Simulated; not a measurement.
# GdCu (CsCl type): zero-pressure volume and bulk modulus with PBEsol + D3(BJ)

An exercise on one series of results from a longer session: the logs are not shown, and one member is left open.

Method: DFT PBEsol + D3(BJ) with U = 6 eV on Gd 4f, scalar-relativistic, plane waves, PAW.

1 further run of the same task is left out (set aside as unsound or not needed).

**The system as given**

Symmetry: Pm-3m, No. 221, cubic system. The conventional cell has a = 3.502 Å, b = 3.502 Å, c = 3.502 Å, α = 90.00°, β = 90.00°, γ = 90.00°. Gd (site symmetry m-3m) has 8 Cu at 3.03 Å as nearest neighbours. Around Cu (site symmetry m-3m) lie 8 Gd at 3.03 Å.

Coordinates:

```cif
data_structure
_symmetry_space_group_name_H-M 'Pm-3m'
_symmetry_Int_Tables_number 221
_cell_length_a 3.5020
_cell_length_b 3.5020
_cell_length_c 3.5020
_cell_angle_alpha 90.000
_cell_angle_beta 90.000
_cell_angle_gamma 90.000
_cell_volume 42.95
loop_
_atom_site_label
_atom_site_type_symbol
_atom_site_symmetry_multiplicity
_atom_site_Wyckoff_symbol
_atom_site_fract_x
_atom_site_fract_y
_atom_site_fract_z
_atom_site_occupancy
Gd1 Gd 1 a 0.00000 0.00000 0.00000 1
Cu1 Cu 1 b 0.50000 0.50000 0.50000 1
```

At PBE+U (U_eff = 6 eV on Gd 4f), an earlier run found 0.90 GPa for this cell of 21.474 Å³/atom (8×8×8 mesh), no gap, moments in the atoms' spheres Gd 7.11 μB.

Set-up of the first run:

The input, input.yaml:

```yaml
crystal:
  lattice:
    - [3.5020015762, 0.0, 0.0]
    - [0.0, 3.5020015762, 0.0]
    - [0.0, 0.0, 3.5020015762]
  atoms:
    - { symbol: Gd, position: [0.0, 0.0, 0.0], spin: 7.82 }
    - { symbol: Cu, position: [0.5, 0.5, 0.5] }
basis:
  ecutwfc: 420
  ecutrho_ratio: 4
kpoints:
  mp_grid: { grid: [8, 8, 8] }
hamiltonian:
  xc: pbesol
  dispersion: d3bj
  hubbard: { sites: [{ species: Gd, l: f, u_eff: 6.0 }] }
scf:
  occupations: { method: gaussian, width: 0.05 }
  lower_state_search: "off"
output:
  forces: true
  stress: true
  eigenvalues: true
  populations: true
  hubbard: { sites: [{ species: Gd, l: f }] }
magnetization:
  spin_polarized: true
checkpoint:
  read: start.run
  write: ck
  compress: false
  write_wavefunctions: false
  write_every: 100000
```

start.run holds the state of a PBE+U run on this cell.

Started as:

```sh
> dft run input.yaml --threads 4 --pin off --max-ram 6144MiB --backend cpu --events-out ev --progress --plain --runs-dir out
```

Steps of the session up to this table: At the given cell; Stepping to 20.493 Å³/atom; Stepping to 19.462 Å³/atom; Volume × 0.98 of the new zero; Volume × 1.02 of the new zero; Volume × 0.96 of the new zero; Volume × 1.04 of the new zero.

One of the session's tables, all rows but one given; the rest of the session is left out.

It belongs to the step «Energy and pressure against volume». 

```
volume (Å³/atom)  energy (meV/atom)  pressure (GPa)
          18.684               8.34            3.51
          19.073                  ?               ?
          19.462               0.00           -0.06
          19.851               1.97           -1.65
          20.240               7.71           -3.10
```

Estimate the missing values for volume (Å³/atom) = 19.073.

Worked estimate for «energy (meV/atom)». A straight line through the neighbours (18.684, 8.34) and (19.462, 0.00) gives 8.34 + (0.00 − 8.34) × (19.073 − 18.684) / (19.462 − 18.684) = 4.17; a parabola fitted to 3 rows on both sides gives 2.12.

The run gave: energy (meV/atom): 2.05; pressure (GPa): 1.65. In «energy (meV/atom)» the line misses by +2.12 and the parabola by +0.07.

Limits of these values: Warnings in the runs' records: filled band counts differ across k points.

Cost: 8 of the runs behind this (inputs of 2 atoms) took 1.9 to 2.7 s of wall time each (median 2.5 s), on 4 threads of Arm Neoverse V2. For example: PBE+U single point, 1.9 s. The hosts were shared, so the times are rough. The program was a development build.
